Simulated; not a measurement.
Level of theory: DFT PBE, scalar-relativistic, plane waves, PAW. Cutoff 420 eV, Γ-centred meshes of about 0.25 Å⁻¹ or finer for metals and 0.3 Å⁻¹ for insulators (2π included), Gaussian smearing. No spin polarisation.

Temperature and zero-point effects are left out.

Two forms of SnBiO2 were relaxed alike.

A.

```yaml
crystal:
  lattice:
    - [3.92753, 0.00000, 0.00000]
    - [0.00000, 3.92753, 0.00000]
    - [0.00000, 0.00000, 4.74375]
  atoms:
    - { symbol: Sn, position: [0.00000, 0.00000, 0.25257] }
    - { symbol: Bi, position: [0.50000, 0.50000, 0.73425] }
    - { symbol: O, position: [0.00000, 0.50000, 0.00659] }
    - { symbol: O, position: [0.50000, 0.00000, 0.00659] }
```

B.

```yaml
crystal:
  lattice:
    - [3.92062, 0.00000, 0.00000]
    - [0.00000, 3.92062, 0.00000]
    - [0.00000, 0.00000, 9.56385]
  atoms:
    - { symbol: Sn, position: [0.00000, 0.50000, 0.12142] }
    - { symbol: Sn, position: [0.50000, 0.00000, 0.87858] }
    - { symbol: Bi, position: [0.00000, 0.50000, 0.63636] }
    - { symbol: Bi, position: [0.50000, 0.00000, 0.36364] }
    - { symbol: O, position: [0.00000, 0.00000, 0.50000] }
    - { symbol: O, position: [0.50000, 0.50000, 0.50000] }
    - { symbol: O, position: [0.50000, 0.50000, 0.00000] }
    - { symbol: O, position: [0.00000, 0.00000, 0.00000] }
```

Question: Which would you expect to be lower, and how large is the difference?

Answer: They are level within the accuracy (5 meV/atom apart, with B the lower in these runs). A has space group P4mm (No. 99), 18.3 Å³/atom and no gap on its mesh; B has space group P4/nmm (No. 129), 18.4 Å³/atom and no gap. In A, around Sn lie 4 O at 2.28 Å; Bi is surrounded by 4 O at 2.35 Å; around O lie 2 Sn at 2.28 Å, 2 Bi at 2.35 Å and 4 O at 2.78 Å. In B, Sn is surrounded by 4 O at 2.28 Å; around Bi lie 4 O at 2.35 Å; O on its first site has 4 Bi at 2.35 Å and 4 O at 2.77 Å; 1 more site not described. Both come from trial cells of a structure search, whose lowest cell (P1, 19.9 Å³/atom) lies 165 meV/atom below the lower of the two.

The k mesh leaves some 4 meV/atom of noise in the energy of each metallic cell. Spin–orbit coupling, which can matter for Bi, is left out. In P4mm an odd number of electrons in the primitive cell allows no gap without spin; a larger cell or a magnetic state could open one. Cells relaxed within their symmetry can be saddle points. Some types were kept out of the candidates beforehand, so the set may lack a known form.

Cost: 3 of the runs behind this (PBE cell relaxation; inputs of 4 to 8 atoms) took 51 s to 8.3 min of wall time each, on one thread of Intel Xeon 6975P-C (Granite Rapids). Launch command: `dft run input.yaml --threads 1 --pin off --max-ram 2560MiB --backend cpu --events-out ev --progress --plain --runs-dir out`. The hosts were shared with other jobs. The program was a development build.
